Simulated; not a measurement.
**A sheet of SiSO under strain**

A free-standing layer, 3 atoms in a cell of 2.992 × 2.992 Å at 120° (1T type), 2.25 Å between its outer nuclei, built from a prototype, its stability not tested in these runs. The program: PBE+D3(BJ), PAW, 420 eV, 12×12×1 mesh. It is strained by x per cent equally along both axes, atoms relaxed; y is the tensile stress along x per length. The small cell can't ripple, as a free sheet would under compression.

| x (%) | y (N/m) |
| --- | --- |
| -4.0 | -8.93 |
| -2.0 | -4.03 |
| 0.0 | -0.01 |
| 2.0 | 3.26 |
| 4.0 | 5.87 |
| 7.0 | ? |

Task: Fit y = c1 x + c2 x² to the other rows, give the stiffness, and predict the missing row.

Result: Least squares on the rows shown. y = 1.844 x − 0.09566 x². The stiffness C11 + C12 is 100 c1 = 184 N/m. At x = 7.0 the fit asked for gives 8.22 N/m. The run gave 8.78 N/m, so the fit is 0.56 N/m too low, 3.2 % of the span of the series, against an rms of 0.03 N/m on the fitted rows. The row lies outside the fitted range. With a term in x³ added, a fit to the same known rows predicts 8.79 N/m, so most of the miss is curvature that the known rows already hold.

Wall time of the runs with 3 atoms in the input, where recorded: PBE+D3(BJ) cell relaxation, 15 s; PBE+D3(BJ) relaxation (5 runs), 18 to 20 s each. They ran on one thread (processor not recorded). Each time covers all that its run computed. The program was a development build.
